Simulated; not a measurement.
PbSe as a GeS-type puckered monolayer (no longer in that coordination), relaxed with r2SCAN in a plane-wave code. The sheet's in-plane cell has a = 4.386 Å, b = 4.384 Å (γ = 90.0°), and its outermost atoms lie 2.82 Å apart along the normal. Pb is surrounded by 5 Se at 2.79–3.11 Å; Se is surrounded by 5 Pb at 2.79–3.11 Å.

The axes x, y and z are those of this cell:
```xyz
4
Lattice="4.3857 0.0000 0.0000 0.0000 4.3843 0.0000 0.0000 0.0000 29.1781" Properties=species:S:1:pos:R:3 pbc="T T F"
Pb    0.2243    0.0000   10.9088
Se    2.4071    2.1922   10.8802
Pb    2.4172    2.1922    8.0912
Se    0.2143    0.0000    8.1198
```
The sheet repeats along a and b alone.

Unstrained: The r2SCAN gap is indirect, 1.693 eV (Γ–X (0.83 of the way from Γ) to Γ–Y (0.86 of the way from Γ)), below the direct gap of 1.700 eV at Γ–Y (0.86 of the way from Γ). Least and direct gap differ so little that the kind isn't settled. The lowest empty level at Γ–X (0.83 of the way from Γ) lies only 14 meV higher, so the place of the conduction bottom isn't settled. With HSE06 the valence top lies at Γ–X (0.83 of the way from Γ) and the conduction bottom at Γ–Y (0.86 of the way from Γ), 1.876 eV higher; the smallest vertical gap, at Γ–Y (0.86 of the way from Γ), is 1.884 eV. Least and direct gap differ so little that the kind isn't settled. The lowest empty level at Γ–X (0.83 of the way from Γ) lies only 14 meV higher, so the place of the conduction bottom isn't settled. Meshes: r2SCAN 6×6×1, HSE06 4×4×1. Strains are changes of length per length, and xy shears are angles. After each strain the atoms were relaxed again with r2SCAN in this cell and within any symmetry left, so distortions that break it or need a larger cell weren't tested; points keep the names that they have in the unstrained zone. Simulation only: spin-unpolarised, and no claim that this is the phase found in nature.

(1) Estimate what in-plane biaxial -5.0 % does to the gap.

(2) Estimate what xy shear, engineering strain (angle) -2.5 % does to the gap.

(3) Estimate what uniaxial -3.0 % along x, other directions held does to the gap.

(4) Apply in-plane biaxial -2.0 %. How far does the gap move, against the unstrained cell?

(5) Order the strained cells by their HSE06 gap, smallest first.
A. uniaxial -3.0 % along x, other directions held
B. in-plane biaxial -5.0 %
C. in-plane biaxial -2.0 %

## Answers

(1) r2SCAN: the gap goes from 1.693 to 1.131 eV (-0.562 eV); the edges go from Γ–X (0.83) → Γ–Y (0.86) to Γ–X (0.78) → Γ. HSE06: the gap goes from 1.876 to 1.377 eV (-0.499 eV); the edges go from Γ–X (0.83) → Γ–Y (0.86) to Γ–X (0.78) → Γ. The r2SCAN energy rises by 65.0 meV an atom.

(2) r2SCAN: the gap goes from 1.693 to 1.674 eV (-0.019 eV). The r2SCAN energy rises by 3.2 meV an atom.

(3) r2SCAN: the gap goes from 1.693 to 1.410 eV (-0.284 eV); the edges go from Γ–X (0.83) → Γ–Y (0.86) to Γ–Y (0.85) → Γ–X (0.86). HSE06: the gap goes from 1.876 to 1.571 eV (-0.306 eV); the edges go from Γ–X (0.83) → Γ–Y (0.86) to Γ–Y (0.85) → Γ–X (0.86). The r2SCAN energy rises by 6.9 meV an atom.

(4) r2SCAN: the gap goes from 1.693 to 1.615 eV (-0.079 eV). HSE06: the gap goes from 1.876 to 1.778 eV (-0.098 eV). The r2SCAN energy rises by 9.8 meV an atom.

(5) B (1.38 eV), A (1.57 eV), C (1.78 eV).

Spin-orbit coupling is left out; in compounds of Pb, Bi, Tl or Hg it can lower a gap by up to about 1 eV, split its edges or invert the bands.

Where an edge lies off the special points, it is a point of the mesh or the k point where a search put PBE's edge or least direct gap, reused for the other functionals, whose own edges may lie a little apart.

The meshes of the hybrids are coarse, so their gaps aren't converged to the digits shown.

For some runs the program warns that the potential is rough where the density is thin, which bears on the empty states there.

Wall time of the runs with 4 atoms in the input: r2SCAN single point (5 runs), 13 to 17 s each; HSE06 single point (4 runs), 6.5 to 7 min each. They ran on 4 threads of Intel Xeon 6975P-C (Granite Rapids). Launch command: `dft run input.yaml --threads 4 --pin off --max-ram 5529MiB --backend cpu --events-out ev --progress --plain --runs-dir out`. Each time covers all that its run computed. The hosts were shared, so the times are rough. The program was a development build.
